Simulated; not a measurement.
# Nb2O5 under strain — ¹⁷O NMR of the central transition

Cell: a structure deposited in the COD, relaxed with PBE at fixed cell and then changed (z stretched by 3 %, ions relaxed).

```xyz
14
Lattice="6.3650 -2.4400 0.0000 6.3650 2.4400 0.0000 -1.4437 0.0000 5.5304" Properties=species:S:1:pos:R:3 pbc="T T T"
Nb    7.0745    1.2460    4.1462
Nb    3.4899    1.2460    4.1494
Nb    4.2118   -1.2460    1.3842
Nb    7.7963   -1.2460    1.3810
O     4.2221   -0.2511    2.8853
O     6.3423   -0.2511    5.4102
O     7.0642    0.2511    2.6451
O     4.9440    0.2511    0.1201
O     8.8507    0.3261    4.8279
O     1.7137    0.3261    3.4676
O     2.4356   -0.3261    0.7024
O     9.5726   -0.3261    2.0628
O     5.2822    1.9314    4.1478
O     6.0041   -1.9314    1.3826
```

Sites (sets of like atoms) are named by element and the number of their first atom in this list.

Computed with an electronic-structure code: DFT, PBE, plane waves and PAW, scalar-relativistic, 420 eV cutoff, Γ-centred 5×5×5 k-points, Fermi–Dirac smearing 0.02 eV.

¹⁷O has I = 5/2 and Q = -25.58 mb (Pyykkö 2018); at 14.1 T its Larmor frequency is ν₀ = 81.4 MHz. Only the quadrupole interaction is simulated: positions count from each site's isotropic chemical shift, and J coupling is left out, as are shift anisotropy and dipolar coupling, which fast spinning averages.

(1) Give C_Q, η, the quadrupolar product P_Q = |C_Q|(1 + η²/3)^½, the second-order isotropic shift and the breadth of the pattern (fast magic-angle spinning) for each O site.

Results:

(1) 

```csv
site,first shell,C_Q (MHz),η,P_Q (MHz),δ_QIS (ppm),breadth (kHz)
O5,"2 Nb at 1.80–2.09 Å, angle 154°",-0.830,0.77,0.909,-0.747,0.139
O9,3 Nb at 1.94–2.28 Å,2.16,0.30,2.19,-4.35,0.812
O13,"2 Nb at 1.92 Å, angle 138°",1.40,0.81,1.54,-2.16,0.398
```

δ_QIS = −(ν_Q²/30ν₀²)[I(I+1) − 3/4](1 + η²/3) × 10⁶ ppm with ν_Q = 3|C_Q|/[2I(2I−1)]; it falls as 1/B₀² in ppm, and the breadth as 1/B₀ in kHz.

Without spin–orbit coupling (the program notes it for Nb) the gradients can shift by some per cent, and by up to a factor of two, as the program warns.

The relaxation (7 steps) took 29 s of wall time (98 s of CPU time) and 0.92 GiB at its peak, on 4 threads of Intel Xeon Platinum 8488C (Sapphire Rapids) (x86_64; 16 cores open to the job, memory cap 8.0 GiB, no GPU), a shared host with a load of 0.3 a core.
